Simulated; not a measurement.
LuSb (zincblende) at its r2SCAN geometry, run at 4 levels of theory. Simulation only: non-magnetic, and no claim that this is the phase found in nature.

The LDA input:
```yaml
crystal:
  lattice:
    - [0.0, 3.4020389125, 3.4020389125]
    - [3.4020389125, 0.0, 3.4020389125]
    - [3.4020389125, 3.4020389125, 0.0]
  atoms:
    - { symbol: Lu, position: [0.0, 0.0, 0.0] }
    - { symbol: Sb, position: [0.25, 0.25, 0.25] }
kpoints:
  mp_grid: { grid: [6, 6, 6] }
  band_path:
    path:
      - [0.0, 0.0, 0.0]
      - [-0.5, -0.5, 0.0]
      - [-0.375, -0.375, 0.25]
      - [-0.375, 0.0, 0.375]
      - [0.0, 0.0, 0.5]
      - [-0.5, -0.25, 0.25]
      - [0.0, 0.5, 0.5]
    npoints: 1
hamiltonian:
  xc: lda
scf:
  occupations: { method: fixed }
  n_extra_bands: 4
output:
  forces: true
  stress: true
  eigenvalues: true
  write_density: true
  write_potential: true
  elf: true
  volumetric_format: npy
```

Main results, then, where recorded, the levels near the gap in eV from the Fermi energy (columns number the bands from 0), one row a point of the path (Γ, X, U, K, L, W, X):
```
Crystal: 2 atoms, lattice volume = 78.750 Å³
Symmetry: 24 space group operations
Space group: F-43m (ITA 216)
```
```
Basis set: ecut = 420 eV, 1471 PW (Γ)
k-points: 16 of 216 (time reversal used)
SCF 1 converged in 7 iterations: F = -20829.611680 eV  dr2 = 2.34e-8
Free energy (F): -20829.611680 eV
Fermi energy:    6.439508 eV
--- Stress (GPa, compression-positive) ---
       -2.444963       0.000000       0.000000
        0.000000      -2.444963       0.000000
        0.000000       0.000000      -2.444963
  P = ⅓ Tr σ = -2.4450 GPa (-24.450 kbar)
```
```tsv
band_15	band_16	band_17	band_18	band_19	band_20	band_21	band_22
-4.654	-4.639	-0.411	-0.411	-0.411	2.602	3.069	3.069
-4.661	-4.649	-2.290	0.000	0.000	1.462	2.331	3.735
-4.659	-4.649	-1.931	-0.877	-0.042	1.717	2.972	3.256
-4.659	-4.649	-1.931	-0.877	-0.042	1.717	2.972	3.256
-4.654	-4.649	-2.132	-0.210	-0.210	2.700	3.319	3.319
-4.657	-4.649	-1.711	-1.159	-0.142	1.682	3.030	3.355
-4.661	-4.649	-2.290	0.000	0.000	1.462	2.331	3.735
```

LDA gives a direct gap of 1.46 eV at X.

PBE+SOC. Against the first input these blocks differ (the band path and keys that only write files left aside):
```yaml
hamiltonian:
  xc: pbe
scf:
  occupations: { method: fixed }
  n_extra_bands: 8
magnetization:
  noncollinear: true
  spin_orbit: true
```

```
Basis set: ecut = 420 eV, 1471 PW (Γ)
k-points: 16 of 216 (time reversal used)
SCF 1 converged in 8 iterations: F = -21237.484648 eV  dr2 = 1.06e-8
Free energy (F): -21237.484648 eV
Fermi energy:    6.762111 eV
--- Stress (GPa, compression-positive) ---
        0.564705       0.000000       0.000000
        0.000000       0.564705       0.000000
        0.000000       0.000000       0.564705
  P = ⅓ Tr σ = 0.5647 GPa (5.647 kbar)
```
```tsv
band_30	band_31	band_32	band_33	band_34	band_35	band_36	band_37	band_38	band_39	band_40	band_41	band_42	band_43	band_44	band_45
-3.848	-3.848	-3.835	-3.835	-0.713	-0.713	-0.303	-0.303	-0.303	-0.303	2.774	2.774	3.159	3.159	3.159	3.159
-3.848	-3.848	-3.844	-3.844	-2.293	-2.293	-0.124	-0.124	0.000	0.000	1.513	1.513	2.419	2.419	3.800	3.800
-3.848	-3.847	-3.845	-3.840	-1.987	-1.889	-0.933	-0.907	-0.082	-0.080	1.757	1.781	2.948	3.106	3.285	3.443
-3.848	-3.847	-3.845	-3.840	-1.987	-1.889	-0.933	-0.907	-0.082	-0.080	1.757	1.781	2.948	3.106	3.285	3.443
-3.849	-3.849	-3.841	-3.841	-2.147	-2.147	-0.392	-0.392	-0.095	-0.095	2.754	2.754	3.358	3.358	3.478	3.478
-3.849	-3.848	-3.844	-3.839	-1.819	-1.588	-1.309	-1.086	-0.326	-0.063	1.706	1.754	2.972	3.226	3.431	3.477
-3.848	-3.848	-3.844	-3.844	-2.293	-2.293	-0.124	-0.124	0.000	0.000	1.513	1.513	2.419	2.419	3.800	3.800
```

PBE+SOC gives a direct gap of 1.51 eV at X. The mean pressure is +0.56 GPa (compression positive), so PBE+SOC would enlarge the cell's volume.

**Question.** In the first input these blocks are replaced (the band path and keys that only write files left aside):
```yaml
hamiltonian:
  xc: r2scan
```
What comes out?

**Answer.**
```
Basis set: ecut = 500 eV, 1989 PW (Γ)
k-points: 16 of 216 (time reversal used)
SCF 1 converged in 7 iterations: F = -21244.263602 eV  dr2 = 5.26e-9
Free energy (F): -21244.263602 eV
Fermi energy:    6.475602 eV
--- Stress (GPa, compression-positive) ---
       -0.013079       0.000000       0.000000
        0.000000      -0.013079       0.000000
        0.000000       0.000000      -0.013079
  P = ⅓ Tr σ = -0.0131 GPa (-0.131 kbar)
```
```tsv
band_15	band_16	band_17	band_18	band_19	band_20	band_21	band_22
-4.510	-4.495	-0.363	-0.363	-0.363	3.436	3.620	3.620
-4.515	-4.501	-2.195	0.000	0.000	1.852	2.931	4.397
-4.514	-4.502	-1.819	-0.842	-0.023	2.135	3.486	3.800
-4.514	-4.502	-1.819	-0.842	-0.023	2.135	3.486	3.800
-4.510	-4.505	-2.064	-0.157	-0.157	3.270	3.872	3.872
-4.514	-4.502	-1.569	-1.132	-0.136	2.087	3.500	3.999
-4.515	-4.501	-2.195	0.000	0.000	1.852	2.931	4.397
```
The r2SCAN gap is direct at X: 1.85 eV. The mean stress is close to zero (-0.01 GPa).

Hartree-Fock. Against the first input these blocks differ (the band path and keys that only write files left aside):
```yaml
kpoints:
  mp_grid: { grid: [4, 4, 4] }
hamiltonian:
  xc: hf
```

```
Basis set: ecut = 420 eV, 1471 PW (Γ)
k-points: 8 of 64 (time reversal used)
SCF 1 stopped early in 4 iterations: F = -21028.007612 eV  dr2 = 2.02e-4
SCF 2 stopped early in 8 iterations: F = -21034.840942 eV  dr2 = 4.53e-5
hybrid outer 1: dexx = +1.234e0 eV, tail = 7.66e-2 eV
SCF 3 stopped early in 4 iterations: F = -21034.790914 eV  dr2 = 4.07e-6
hybrid outer 2: dexx = +3.502e-3 eV, tail = 5.27e-4 eV, Δε = 7.50e-2 eV
SCF 4 stopped early in 3 iterations: F = -21034.790534 eV  dr2 = 8.12e-7
hybrid outer 3: dexx = +2.799e-5 eV, tail = 7.83e-6 eV, Δε = 5.95e-3 eV
SCF 5 converged in 4 iterations: F = -21034.790534 eV  dr2 = 4.74e-9
hybrid outer 4: dexx = +1.079e-6 eV, tail = 1.65e-7 eV, Δε = 2.68e-3 eV
SCF 6 converged in 2 iterations: F = -21034.790534 eV  dr2 = 4.24e-9
hybrid outer 5: dexx = +1.165e-8 eV, tail = 1.07e-8 eV, Δε = 1.46e-4 eV, ΔF = 1.85e-17 eV/Å
Free energy (F): -21034.790534 eV
Fermi energy:    4.667891 eV
--- Stress (GPa, compression-positive) ---
        5.870486       0.000000       0.000000
        0.000000       5.870486       0.000000
        0.000000       0.000000       5.870486
  P = ⅓ Tr σ = 5.8705 GPa (58.705 kbar)
```
```tsv
band_15	band_16	band_17	band_18	band_19	band_20	band_21	band_22
-15.481	-11.523	-0.310	-0.310	-0.310	9.024	10.361	10.361
-15.479	-10.045	-2.939	-0.132	-0.132	7.205	8.764	11.300
-15.478	-10.078	-2.403	-1.209	-0.063	7.726	9.588	10.490
-15.478	-10.078	-2.403	-1.209	-0.063	7.726	9.588	10.490
-15.481	-10.434	-2.887	-0.059	-0.059	9.256	10.369	10.369
-15.478	-10.046	-2.028	-1.549	-0.295	7.737	9.802	10.839
-15.479	-10.045	-2.939	-0.132	-0.132	7.205	8.764	11.300
```

With Hartree-Fock the valence top lies at K–Γ (0.33 of the way from K) and the conduction bottom at X, 7.21 eV higher; the smallest vertical gap, at X, is 7.34 eV. At this geometry Hartree-Fock finds +5.9 GPa, compression counted positive: its own equilibrium volume is larger. (The program warns that its thresholds are loose for a hybrid's stress.)

The hybrids run on coarser meshes, which limits their stresses and small splittings of levels.

Totals of different functionals, or with and without spin-orbit coupling, can't be compared.

Only the levels marked +SOC include spin-orbit coupling.

Time and hardware: 7 timed runs behind this (inputs of 2 atoms) needed 3.5 to 59 s of wall time each (median 14 s), on 2 threads of Arm Neoverse V1. For example: LDA single point, 3.5 s; PBE band structure, 5.2 s; r2SCAN single point, 7.3 s; PBE relaxation, 14 s; r2SCAN relaxation, 16 s. Launch command: `dft run input.yaml --threads 2 --pin off --max-ram 2211MiB --backend cpu --events-out ev --progress --plain --runs-dir out`. The times give a sense of scale, and aren't a controlled comparison. The hosts were shared with other jobs. The program was a development build.
